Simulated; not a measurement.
# Structure search: one Zn4O candidate

Theory: DFT PBE, scalar-relativistic, plane waves, PAW. Cutoff 420 eV, Gaussian smearing, Γ-centred meshes. Cell and atoms relax first on a coarse mesh, the cell is then made exact in the group found at 0.06 to 0.08 Å, and last on a converged mesh; the steps can't lower the symmetry of their start. No spin polarisation.

A trial structure of Zn4O was built thus: species swapped into a database cell of OsO4 (C2, No. 5), with O on the Os sites and Zn on the O sites. Lengths were set from tabulated atomic sizes, so they are only a guess.

```
Zn O
1.0
     4.46792   -2.33199    0.00000
     4.46792    2.33199    0.00000
    -2.29346    0.00000    4.33160
Zn O
4 1
Direct
  0.92000 0.34000 0.93000
  0.66000 0.08000 0.07000
  0.32000 0.90000 0.31000
  0.10000 0.68000 0.69000
  0.00000 0.00000 0.00000
```

Formation energies are uncorrected and refer to the elements' standard structures at the same level (O₂ as a molecule).

**Question.** Which structure results?

**Answer.** The symmetry goes from C2 (No. 5) to I-42m (No. 121). The volume per atom shrinks by 20.6 %, from 18.1 to 14.3 Å³. The shortest distance goes from 1.67 Å (Zn–O) to 2.01 Å (Zn–O). The end is written in a standard setting, so origin, axes and order of atoms can differ from the start's. Conventional cell: a = 4.060 Å, c = 8.696 Å. Around Zn lie 1 O at 2.01 Å, 5 Zn at 2.62–2.72 Å and 2 Zn at 2.88 Å; O is surrounded by 4 Zn at 2.01 Å.

```cif
data_structure
_symmetry_space_group_name_H-M 'I-42m'
_symmetry_Int_Tables_number 121
_cell_length_a 4.0604
_cell_length_b 4.0604
_cell_length_c 8.6960
_cell_angle_alpha 90.000
_cell_angle_beta 90.000
_cell_angle_gamma 90.000
_cell_volume 143.37
loop_
_atom_site_label
_atom_site_type_symbol
_atom_site_symmetry_multiplicity
_atom_site_Wyckoff_symbol
_atom_site_fract_x
_atom_site_fract_y
_atom_site_fract_z
_atom_site_occupancy
Zn1 Zn 8 i 0.22807 0.22807 0.35396 1
O1 O 2 a 0.00000 0.00000 0.00000 1
```

**Question.** How does it come out in energy, and is it a metal?

**Answer.** The energy over the elements is −0.38 eV/atom and the gap on the 10×10×10 mesh of the 5-atom cell is 0 eV (a metal).

The last run used Gaussian smearing of 0.10 eV. Symmetry constrained the relaxation, so the result can be a saddle point. Another cell of the same search, in P3m1, lies 45 meV/atom lower, so this cell isn't the stable form at this level.

Wall time of the runs with 5 atoms in the input, where recorded: PBE single point (2 runs), 15 to 16 s each; PBE cell relaxation (3 runs), 32 to 69 s each. They ran on one thread of Intel Xeon 6975P-C (Granite Rapids). Launch command: `dft run input.yaml --threads 1 --pin off --max-ram 2560MiB --backend cpu --events-out ev --progress --plain --runs-dir out`. Each time covers all that its run computed. The hosts were shared with other jobs. The program was a development build.
